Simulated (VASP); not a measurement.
From an unnamed-code input to VASP: CsBr (distorted zincblende)

Unnamed-code input

```yaml
crystal:
  lattice:
    - [-0.0162, 4.1135, 4.0399]
    - [4.112, 0.1081, 3.9156]
    - [4.1363, 4.0136, 0.0838]
  atoms:
    - { symbol: Cs, position: [0.0077, 0.9985, 0.0016] }
    - { symbol: Br, position: [0.2598, 0.2465, 0.251] }
kpoints:
  mp_grid: { grid: [6, 6, 6] }
hamiltonian:
  xc: pbe
scf:
  occupations: { method: fermi_dirac, width: 0.02 }
  n_extra_bands: 4
output:
  forces: true
  stress: true
  eigenvalues: true
```

Question: Write VASP inputs for this cell and level of theory.

Answer: 

INCAR

```
EDIFF = 1E-7
ISMEAR = -1
SIGMA = 0.02
NBANDS = 15
LREAL = .FALSE.
LASPH = .TRUE.
PREC = Accurate
ISIF = 2
NELM = 120
IBRION = -1
NSW = 0
LCHARG = .FALSE.
LWAVE = .FALSE.
ENCUT = 520
GGA = PE
```

KPOINTS

```
KPOINTS created by Atomic Simulation Environment
0
Gamma
6 6 6
0 0 0
```

POSCAR

```
Cs Br
 1.0000000000000000
    -0.0162000000000000    4.1135000000000002    4.0399000000000003
     4.1120000000000001    0.1081000000000000    3.9156000000000000
     4.1363000000000003    4.0136000000000003    0.0838000000000000
 Cs  Br
   1   1
Cartesian
  4.1123253399999999  0.1460335600000000  3.9409679100000004
  2.0476105400000000  2.1027475500000001  2.0357952199999998
```

VASP ran with the recommended PBE PAW datasets (16 valence electrons in the cell). Other inputs would serve too.

|  | unnamed code | VASP |
| --- | --- | --- |
| gap between bands v and c on the k mesh | 4.01 eV | 4.01 eV |
| least direct gap on the k mesh | 4.22 eV | 4.22 eV |
| pressure | 0.4 GPa | 0.5 GPa |
| largest force | 0.11 eV/Å | 0.11 eV/Å |

Each program uses its own PAW datasets. VASP's cell holds 16 valence electrons and the unnamed code's 16. The unnamed code's stress includes a Pulay correction; VASP's doesn't.

Cost: the PBE single point behind this (2 atoms in its input) took 3.5 min (wall time) on one MPI rank of Intel Xeon Platinum 8488C. The command was `mpirun -np 1 vasp_std`. The host was shared with other jobs.
